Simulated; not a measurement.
# MnBr2: stable or not

The structure comes from a generated guess, relaxed at this level; another structure or a mixture of phases may lie lower.

All numbers below come from DFT PBE, scalar-relativistic, plane waves, PAW. Cutoff 420 eV, Γ-centred 12×12×1 mesh (3-atom cell), Gaussian smearing of 0.02 eV, collinear spin.

This is a two-dimensional sheet: the third axis spans vacuum and isn't periodic.

```cif
data_structure
_symmetry_space_group_name_H-M 'P 1'
_symmetry_Int_Tables_number 1
_cell_length_a 3.8844
_cell_length_b 3.8844
_cell_length_c 30.0766
_cell_angle_alpha 90.000
_cell_angle_beta 90.000
_cell_angle_gamma 120.000
_cell_volume 393.02
loop_
_atom_site_label
_atom_site_type_symbol
_atom_site_fract_x
_atom_site_fract_y
_atom_site_fract_z
_atom_site_occupancy
Mn1 Mn 0.00000 0.00000 0.29924 1
Br1 Br 0.33333 0.66667 0.24902 1
Br2 Br 0.66667 0.33333 0.34945 1
```

Formation energies are uncorrected and refer to the elements' standard structures at the same level. The references include crystalline Br.

Question: These tests were run: energy against the elements; phonons at Γ. What do they show?

Answer:

```tsv
test	result
energy against the elements	−0.784 eV/atom
phonons at Γ	lowest optical mode 78 cm⁻¹
```

It fails none of these tests. Whether a mixture of other phases lies lower isn't tested here. Phonons away from Γ weren't computed.

No Hubbard U is applied to the 3d shell of Mn. The reference form of Br is held partly by dispersion forces, which this level lacks. Another magnetic order may lie lower. The run for the phonons used a 12×12×1 k mesh. The cell carries site moments Mn 4.4; Br 0.1 (×2) μB.

Wall times, where recorded: PBE single point (3 atoms), 14 s; PBE cell relaxation (3 atoms), 53 s; PBE phonon run, 8.9 min. They ran on one thread of Intel Xeon Platinum 8223CL (Skylake/Cascade Lake). Launch command: `dft run input.yaml --threads 1 --pin off --max-ram 3072MiB --backend cpu --events-out ev --progress --plain --runs-dir out`. The times give a sense of scale, and aren't a controlled comparison. The hosts were shared, so the times are rough. The program was a development build.
